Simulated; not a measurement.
Below is a relaxed structure of Cd4P. The cell was found from a structure generator's guess, not taken from experiment.

The calculation used DFT PBE, scalar-relativistic, plane waves, PAW. Cutoff 420 eV, Γ-centred mesh, Gaussian smearing, no spin polarisation.

```cif
data_structure
_symmetry_space_group_name_H-M 'P 1'
_symmetry_Int_Tables_number 1
_cell_length_a 5.2440
_cell_length_b 5.2440
_cell_length_c 5.2440
_cell_angle_alpha 90.000
_cell_angle_beta 90.000
_cell_angle_gamma 90.000
_cell_volume 144.21
loop_
_atom_site_label
_atom_site_type_symbol
_atom_site_fract_x
_atom_site_fract_y
_atom_site_fract_z
_atom_site_occupancy
Cd1 Cd 0.00000 0.50000 0.50000 1
Cd2 Cd 0.50000 0.00000 0.50000 1
Cd3 Cd 0.50000 0.50000 0.00000 1
Cd4 Cd 0.00000 0.00000 0.00000 1
P1 P 0.50000 0.50000 0.50000 1
```

Formation energies are uncorrected and refer to the elements' standard structures at the same level. The references include black phosphorus.

(1) What space group does it have?

(2) What is its formation energy per atom?

(3) Is it a metal?

## Answers

(1) Pm-3m (No. 221). Conventional cell: a = 5.244 Å. Cd on a site of symmetry 4/mmm is surrounded by 2 P at 2.62 Å and 12 Cd at 3.71 Å; Cd on a site of symmetry m-3m is surrounded by 12 Cd at 3.71 Å; P has 6 Cd at 2.62 Å.

(2) +0.28 eV/atom. It can't be a ground state, since the elements alone are lower.

(3) Yes, bands cross the Fermi level on the 6×6×6 mesh.

The last run used a 6×6×6 mesh for its 5-atom cell and Gaussian smearing of 0.10 eV. The cell is a metal run without spin; a magnetic state may lie lower. The reference form of P is held partly by dispersion forces, which this level lacks. A structure relaxed within its symmetry needn't be a true minimum. Another cell of the same search, in P-1, lies 230 meV/atom lower, so this cell isn't the stable form at this level.

Run times: 4 of the runs behind this (PBE cell relaxation; inputs of 5 to 10 atoms) needed 5.5 s to 12 min of wall time each, on one thread of Intel Xeon Platinum 8375C (Ice Lake). Launch command: `dft run input.yaml --threads 1 --pin off --max-ram 2560MiB --backend cpu --events-out ev --progress --plain --runs-dir out`. The hosts were shared, and the program was a development build.
